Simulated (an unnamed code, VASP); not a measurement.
Two plane-wave programs on AlH3

```xyz
12
Lattice="-0.0003 0.0009 3.4295 6.5881 0.0007 -0.0007 -3.2934 5.7045 0.0017" Properties=species:S:1:pos:R:3 pbc="T T T"
Al    3.2952    0.0032    3.4289
Al    1.6481    2.8531   -0.0001
Al    4.9440    2.8552   -0.0003
H     3.2930   -0.0019    1.7144
H     1.2539    4.5270   -0.0013
H     2.0415    1.1792   -0.0018
H    -1.2515    4.5277   -0.0002
H     4.5450    1.1817    0.0036
H     1.6418    2.8523    1.7148
H     0.0009    2.3564    0.0030
H     3.2949    3.3451    0.0019
H     4.9420    2.8512    1.7148
```

Change from the starting cell: cell x1, atoms moved at random (sigma 0.05 Å) and cell strained at random (1.5 %), then relaxed without symmetry.

Alike in both runs: functional PBE; k mesh 4 × 3 × 3; occupations gaussian, width 0.1 eV; no spin polarisation.

The unnamed code relaxed the structure, and its values are those at the end. VASP's run is a single point on that final structure, the one shown.

|  | VASP | unnamed code |
| --- | --- | --- |
| version | VASP 6.6.1 | unnamed code |
| potentials or method | VASP PAW PBE potentials, release 64 (Al, H) | scalar-relativistic, plane waves, PAW |
| plane-wave cutoff (eV) | 520 | 420 |
| valence electrons in the cell | 18 | 18 |

The unnamed code gave:

| Quantity | Value |
| --- | --- |
| gap on the k mesh at the Fermi level (eV) | 2.22 |
| least direct gap on the mesh (eV) | 2.99 |
| pressure (GPa) | -0.1 |
| rms of the force components (eV/Å) | 0.004 |

Estimate VASP's values.

gap on the k mesh at the Fermi level (eV): 2.20; least direct gap on the mesh (eV): 2.98; pressure (GPa): -0.2; rms of the force components (eV/Å): 0.004.

With one functional, cell and mesh, what is left measures potentials, basis and numerics.

Caveats: the k mesh is coarse (spacing up to 0.46 Å⁻¹), so the values aren't converged; an odd mesh through Γ misses points on the zone boundary, where band edges often lie.

Cost of the runs:

|  | unnamed code | VASP |
| --- | --- | --- |
| wall time | 19 s | not given |
| run on | 1 thread | 1 core |
| processor | Arm Neoverse V2 | Intel Xeon 6975P-C (Granite Rapids) |
| launch command | `dft run input.yaml --threads 1 --pin off --max-ram 2048MiB --backend cpu --events-out ev --progress --plain --runs-dir out` | `mpirun -np 1 vasp_std > vasp.out` |

Each time is that of a single run on a shared host, so it is rough. The unnamed code's time covers its whole relaxation, of 4 steps. The unnamed code was a development build.
